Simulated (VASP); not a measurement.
# ScAs in VASP: one cell, several levels of theory

One table from this session's results is given with a row withheld; the runs are named, their logs left out.

The runs shown are made with VASP 6.6.1. PAW datasets, plane waves. Computed at 0 K without zero-point motion; spin polarisation is off.

## The system as given

The cell comes from an earlier relaxation with r2SCAN in another program.

It is cubic, Fm-3m (No. 225); conventional cell a = 5.474 Å, 20.51 Å³ an atom. Near Sc stand 6 As at 2.74 Å; near As stand 6 Sc at 2.74 Å.

Coordinates:

```
CELL_PARAMETERS angstrom
0.00000 2.73714 2.73714
2.73714 0.00000 2.73714
2.73714 2.73714 0.00000
ATOMIC_POSITIONS crystal
Sc 0.00000 0.00000 0.00000
As 0.50000 0.50000 0.50000
```

Set-up of the first run:

Input file INCAR:

```
ENCUT = 520.000000
SIGMA = 0.020000
EDIFF = 1.00e-07
GGA = PE
PREC = Accurate
IBRION = -1
ISIF = 2
ISMEAR = -1
NBANDS = 15
NELM = 120
NSW = 0
LASPH = .TRUE.
LCHARG = .FALSE.
LWAVE = .FALSE.
LREAL = .FALSE.
```

Input file KPOINTS:

```
KPOINTS created by Atomic Simulation Environment
0
Gamma
8 8 8
0 0 0
```

Input file KPOINTS_OPT:

```
special points
6
Reciprocal
0.0000000000 0.0000000000 0.0000000000 1
0.5000000000 0.0000000000 0.5000000000 1
0.5000000000 0.2500000000 0.7500000000 1
0.3750000000 0.3750000000 0.7500000000 1
0.5000000000 0.5000000000 0.5000000000 1
0.6250000000 0.2500000000 0.6250000000 1
```

Input file POSCAR:

```
Sc As
 1.0000000000000000
     0.0000000000000000    2.7371433431876051    2.7371433431876051
     2.7371433431876051    0.0000000000000000    2.7371433431876051
     2.7371433431876051    2.7371433431876051    0.0000000000000000
 Sc  As
   1   1
Cartesian
 -0.0000000000000000 -0.0000000000000000  0.0000000000000000
  2.7371433431876047  2.7371433431876047  2.7371433431876047
```

The run uses the recommended PBE PAW datasets (16 valence electrons a neutral cell).

Steps of the session up to this table: PBE; r2SCAN; LDA at this geometry; PBEsol at this geometry; Single point with PBE+SOC.

One of the session's tables, all rows but one given; the rest of the session is left out.

```
  level  gap (eV)  pressure (GPa)
    PBE     -1.46            0.76
 r2SCAN     -1.16            0.38
    LDA         ?               ?
 PBEsol     -1.52           -2.69
PBE+SOC     -1.52            0.75
```

**Question.** Estimate the row for LDA.

The run gave: gap (eV): -1.50; pressure (GPa): -5.35. In the column «gap (eV)» it lies between PBE+SOC (-1.52) and PBE (-1.46).

A negative gap is an overlap of bands.

No gap over 0.02 eV opens at any of these levels. The PBE bands overlap with and without spin-orbit coupling. Leaving spin-orbit runs aside: At this one volume the pressure spans -5.4 GPa (LDA) to 0.8 GPa (PBE): PBE wants the largest cell and LDA the smallest.
